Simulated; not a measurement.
Steps from a short run of molecular dynamics on a 2×2×1 supercell (16 atoms) of ZnSnN2 (ordering on wurtzite), relaxed with r2SCAN; forces from r2SCAN in a PAW code, 3×3×2 mesh, Fermi-Dirac smearing of 0.146 eV, a Langevin thermostat at fixed volume, set at 1700 K. Classical nuclei, no spin polarisation; a few dozen steps show the first response, not equilibrium. The structure comes from a prototype and may be hypothetical.

Cell vectors in Å:
```
 6.7769  0.0000  0.0000
-3.3885  5.8690  0.0000
 0.0000  0.0000  5.4646
```

**Question.** At 12 fs the positions in Å are
```
Zn  -0.041   2.004  -0.198
Sn   1.622   1.025   2.862
N   -0.032   1.983   2.039
N    1.753   1.081   4.833
Zn  -1.726   4.951  -0.123
Sn   0.001   3.943   2.823
N   -1.695   4.890   1.927
N    0.056   3.897   4.830
Zn   3.455   1.941  -0.031
Sn   5.045   0.901   2.794
N    3.461   2.079   2.117
N    5.166   1.058   4.778
Zn   1.746   4.803  -0.048
Sn   3.431   3.864   2.806
N    1.564   4.995   2.075
N    3.398   3.834   4.842
```
What are the forces, and how far does the free energy (smearing included) lie above that of step 0, with the atoms on their sites?

**Answer.** 83.1 meV an atom; forces in eV/Å:
```
Zn   0.740  -0.103   1.143
Sn   0.939  -0.349  -1.494
N    0.004  -0.155  -0.306
N   -0.305  -0.775   0.641
Zn   0.293  -0.185   0.087
Sn  -1.143  -0.580  -0.241
N   -0.183   0.674   1.185
N   -0.464   1.011   0.063
Zn   0.206  -0.164   0.054
Sn   0.697   3.384   0.801
N   -1.202  -3.382  -1.620
N   -0.959  -1.350   0.661
Zn  -0.161   0.737  -0.091
Sn  -0.442   3.223   0.941
N    1.682  -3.020  -1.620
N    0.297   1.032  -0.206
```

**Question.** At 36 fs the positions in Å are
```
Zn  -0.068   2.150  -0.306
Sn   1.432   1.061   2.947
N   -0.067   2.000   1.935
N    1.744   1.160   4.955
Zn  -1.780   4.941  -0.273
Sn  -0.004   3.960   2.845
N   -1.802   4.957   2.007
N    0.011   4.143   4.870
Zn   3.515   1.911   0.065
Sn   5.007   0.888   2.799
N    3.255   1.742   2.022
N    5.149   0.816   4.882
Zn   1.804   4.756   0.066
Sn   3.467   3.815   2.822
N    1.721   4.740   1.911
N    3.473   3.910   4.771
```
What are the forces, and how far does the free energy (smearing included) lie above that of step 0, with the atoms on their sites?

**Answer.** 123.6 meV an atom; forces in eV/Å:
```
Zn   0.018  -0.674   1.751
Sn   2.357  -1.292  -0.915
N   -1.374   0.417   0.536
N   -0.915  -0.522  -0.907
Zn   0.831   1.247   1.729
Sn  -0.820   0.401  -1.302
N    0.879  -0.164   0.383
N   -0.123  -1.033  -0.689
Zn  -0.181  -0.014  -0.975
Sn   0.226  -0.296   0.148
N    0.631   1.348   0.983
N    0.190   1.253  -1.067
Zn   0.046   0.366  -2.137
Sn  -1.234  -0.627  -1.822
N    0.153   0.573   3.046
N   -0.685  -0.982   1.237
```

**Question.** At 42 fs the positions in Å are
```
Zn  -0.064   2.181  -0.298
Sn   1.386   1.057   2.963
N   -0.098   1.968   1.900
N    1.720   1.159   4.932
Zn  -1.772   4.924  -0.283
Sn  -0.007   3.962   2.856
N   -1.803   4.966   2.049
N   -0.002   4.201   4.847
Zn   3.515   1.888   0.095
Sn   5.015   0.899   2.807
N    3.174   1.735   2.052
N    5.116   0.749   4.892
Zn   1.808   4.776   0.088
Sn   3.473   3.787   2.823
N    1.862   4.692   1.941
N    3.478   3.883   4.695
```
What are the forces, and how far does the free energy (smearing included) lie above that of step 0, with the atoms on their sites?

**Answer.** 169.7 meV an atom; forces in eV/Å:
```
Zn  -0.072  -0.809   1.737
Sn   2.393  -1.433  -1.257
N   -1.304   0.930   0.764
N   -0.830  -0.391  -0.240
Zn   0.156   1.276   1.778
Sn  -0.258   0.538  -2.085
N    1.153  -0.374  -0.018
N    0.291  -1.520  -0.112
Zn  -0.415   0.014  -1.098
Sn  -0.452  -0.701   0.061
N    1.724   1.057   0.605
N    0.416   2.206  -1.208
Zn   0.205  -0.189  -1.994
Sn  -0.547  -1.016  -3.133
N   -1.903   1.141   2.405
N   -0.557  -0.729   3.795
```

**Question.** At 60 fs the positions in Å are
```
Zn  -0.039   2.163  -0.162
Sn   1.321   1.012   2.991
N   -0.241   1.987   2.011
N    1.546   1.061   4.966
Zn  -1.734   4.897  -0.247
Sn  -0.036   4.008   2.879
N   -1.668   4.943   2.160
N    0.062   4.131   4.873
Zn   3.501   1.792   0.129
Sn   5.099   0.858   2.835
N    3.128   1.794   2.091
N    5.040   0.873   4.856
Zn   1.845   4.833   0.155
Sn   3.481   3.689   2.810
N    1.833   4.821   2.182
N    3.422   3.828   4.908
```
What are the forces, and how far does the free energy (smearing included) lie above that of step 0, with the atoms on their sites?

**Answer.** 128.8 meV an atom; forces in eV/Å:
```
Zn  -0.706  -0.356   1.110
Sn   2.877  -0.568  -1.282
N    1.070   1.392  -0.186
N    0.554  -0.335   0.042
Zn  -0.089   0.455   1.443
Sn   1.067  -0.502  -0.496
N   -1.539  -0.104  -0.611
N   -0.195  -0.900   0.458
Zn  -1.165   0.587  -0.970
Sn  -3.017   0.563   1.082
N    1.274  -0.360   0.514
N    0.993   0.512   0.158
Zn  -0.177   0.167  -1.148
Sn  -0.349   0.926   1.311
N   -0.807  -0.889  -0.791
N    0.208  -0.589  -0.637
```

The r2SCAN dynamics run behind this (16 atoms in its input) was stopped at its time limit after 7.6 min of wall time on 4 threads of Arm Neoverse N1, with a peak memory of 1.5 GiB. The command was `dft run input.yaml --threads 4 --pin off --max-ram 3686MiB --backend cpu --events-out ev --progress --plain --runs-dir out`. The host was shared with other jobs. The program was a development build.
